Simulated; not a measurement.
The guess for NiO₅ was proposed by analogy with related compounds (I4/mmm, No. 139). Its size is a guess.

```cif
data_structure
_symmetry_space_group_name_H-M 'I4/mmm'
_symmetry_Int_Tables_number 139
_cell_length_a 2.9429
_cell_length_b 2.9429
_cell_length_c 16.4604
_cell_angle_alpha 90.000
_cell_angle_beta 90.000
_cell_angle_gamma 90.000
_cell_volume 142.56
loop_
_atom_site_label
_atom_site_type_symbol
_atom_site_symmetry_multiplicity
_atom_site_Wyckoff_symbol
_atom_site_fract_x
_atom_site_fract_y
_atom_site_fract_z
_atom_site_occupancy
Ni1 Ni 2 a 0.00000 0.00000 0.00000 1
O1 O 4 e 0.00000 0.00000 0.12100 1
O2 O 4 e 0.00000 0.00000 0.19500 1
O3 O 2 b 0.50000 0.50000 0.00000 1
```

Computed with DFT PBE, scalar-relativistic, plane waves, PAW. Cutoff 420 eV, Gaussian smearing, Γ-centred meshes. Cell and atoms relax first on a coarse mesh, the cell is then made exact in the group found at 0.06 to 0.08 Å, and last on a converged mesh; the steps can't lower the symmetry of their start. Collinear spin, starting moments Ni 2.0 μB.

A guess keeps its type if space group and coordination stay and the shape of the cell changes little (axis ratios within about 15 %, angles within 6°); the volume may change.

Problem. Does it keep its structure type, or change into something else?

Solution. It doesn't keep its type. The symmetry stays I4/mmm (No. 139). The volume per atom grows by 26.0 %, from 11.9 to 15.0 Å³. The shortest distance stays 1.22 Å (O–O). The ratio c/a of the conventional cell changes by a factor of 1.74. Counting neighbours within 15 % of an atom's shortest distance, the start has Ni 6, O 1/4 and the end Ni 4, O 1/4. In detail, at the end around Ni lie 4 O at 1.87 Å; O on a site of symmetry 4mm is surrounded by 1 O at 1.22 Å; around O on a second site of symmetry 4mm lies 1 O at 1.22 Å; 1 more site not described.

```
CELL_PARAMETERS angstrom
-1.32196 1.32196 12.85046
1.32196 -1.32196 12.85046
1.32196 1.32196 -12.85046
ATOMIC_POSITIONS crystal
Ni 0.00000 0.00000 0.00000
O 0.13937 0.13937 0.00000
O 0.18677 0.18677 0.00000
O 0.86063 0.86063 0.00000
O 0.81323 0.81323 0.00000
O 0.50000 0.50000 0.00000
```

The last run used collinear spin, a 16×16×16 mesh for its 6-atom cell and Gaussian smearing of 0.10 eV. No dispersion correction is applied, so the spacing and binding between layers, chains or molecules are poorly described. No Hubbard U is applied to the open shell of Ni. Another magnetic order may lie lower. Symmetry constrained the relaxation, so the result can be a saddle point.

In counts of neighbours, a slash parts the counts of unlike sites.

Run times: 3 of the runs behind this (inputs of 6 atoms; 1 unconverged or failed) lasted 2.7 to 18 min of wall time each, on one thread of Intel Xeon 6975P-C (Granite Rapids). Launch command: `dft run input.yaml --threads 1 --pin off --max-ram 2560MiB --backend cpu --events-out ev --progress --plain --runs-dir out`. The hosts were shared with other jobs. The program was a development build.
